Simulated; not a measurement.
Relaxing PtC2

The calculation used DFT PBE, scalar-relativistic, plane waves, PAW. Cutoff 420 eV, Γ-centred k mesh, Gaussian smearing, no spin polarisation in the final step.

PtC2 was placed on the beta-cristobalite structure type (Fd-3m, No. 227), with Pt in place of Si, C in place of O, at a guessed volume.

```yaml
crystal:
  lattice:
    - [0.00000, 3.44507, 3.44507]
    - [3.44507, 0.00000, 3.44507]
    - [3.44507, 3.44507, 0.00000]
  atoms:
    - { symbol: Pt, position: [0.50000, 0.50000, 0.50000] }
    - { symbol: Pt, position: [0.75000, 0.75000, 0.75000] }
    - { symbol: C, position: [0.62500, 0.62500, 0.62500] }
    - { symbol: C, position: [0.12500, 0.62500, 0.62500] }
    - { symbol: C, position: [0.62500, 0.62500, 0.12500] }
    - { symbol: C, position: [0.62500, 0.12500, 0.62500] }
```

Cell and atoms relax at zero pressure; the relaxation can't lower the symmetry of the start. After a coarse first stage the cell is made exact in the group found at 0.06 Å.

Formation energies are uncorrected and refer to the elements' standard structures at the same level.

(1) Which crystal results?

(2) What are its volume, energy, density and gap?

Results:

(1) It keeps Fd-3m (No. 227). The result has the beta-cristobalite structure. Conventional cell: a = 8.734 Å. Around Pt lie 4 C at 1.89 Å; C is coordinated by 2 Pt at 1.89 Å.

```
Pt C
1.0
     0.00000    4.36688    4.36688
     4.36688    0.00000    4.36688
     4.36688    4.36688    0.00000
Pt C
2 4
Direct
  0.50000 0.50000 0.50000
  0.75000 0.75000 0.75000
  0.62500 0.62500 0.62500
  0.12500 0.62500 0.62500
  0.62500 0.62500 0.12500
  0.62500 0.12500 0.62500
```

(2) The volume per atom is 27.76 Å³. The density is 4.37 g/cm³. The energy over the elements is 2.10 eV/atom. The gap on the 8×8×8 mesh is 0 eV (a metal).

The final run used a 8×8×8 mesh on its 6-atom cell and 0.10 eV smearing. For metals, differences of a few meV/atom aren't resolved. Spin–orbit coupling is left out. A later test with randomly moved atoms came back to it. The steps took about 30 core-seconds in all.

Cost: 5 runs of about 3 core-minutes in all, on Intel Xeon 6975P-C (Granite Rapids) (shared hosts).